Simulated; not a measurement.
# LaLuAs₂ (ordering on rocksalt): the band gap by level of theory

All numbers come from a PAW code. Values at 0 K without nuclear motion; no magnetic order is allowed, and the phase may be a hypothetical one.

Structure: LaLuAs₂ as one 4-atom ordering (P4/mmm) on the rocksalt lattice, at its r2SCAN minimum. It is tetragonal, P4/mmm (No. 123); a = 4.223 Å, c = 5.952 Å in the conventional setting, 26.54 Å³ an atom. Around La lie 6 As at 2.98–2.99 Å; around As lie 2 La at 2.98 Å and 4 Lu at 2.99 Å; around Lu lie 6 As at 2.98–2.99 Å; around As lie 2 Lu at 2.98 Å and 4 La at 2.99 Å.

Relaxed lattice by functional, symmetry kept:
```
functional  k mesh  a (Å)  c (Å)  volume (Å³/atom)
       PBE   6×6×4  4.229  5.954             26.62
    r2SCAN   6×6×4  4.223  5.952             26.54
```

On this one geometry the levels give:

| level | k mesh | gap (eV) | kind | edges | least direct gap (eV) | rough cost |
| --- | --- | --- | --- | --- | --- | --- |
| PBE | 6×6×4 | none (overlap 0.44) | – | – | – | 5 core-seconds |
| PBE+SOC | 6×6×4 | none (overlap 0.49) | – | – | – | 24 core-seconds |
| r2SCAN | 6×6×4 | none (overlap 0.18) | – | – | – | 7 core-seconds |

All runs use a smearing of 0.02 eV.
Wave cutoffs: 420 eV, 500 eV (r2SCAN).
Costs come from shared machines and give only the order; PBE's includes the band path.

With r2SCAN the bands overlap by 0.18 eV (counted from 1, band 33 peaks at Γ and band 34 bottoms out at M): no gap. With PBE+SOC the bands overlap by 0.49 eV (counted from 1, band 66 peaks at Γ and band 67 bottoms out at M): no gap.

No level opens a gap, but no hybrid is among them, and semilocal functionals can close a real gap.

Only the levels marked +SOC include spin-orbit coupling.

Overlapping bands make a metal at that level, for which these meshes are coarse; small forces, stresses and energy differences are uncertain. A small overlap in a semilocal functional can be an artefact that a hybrid or GW lifts.
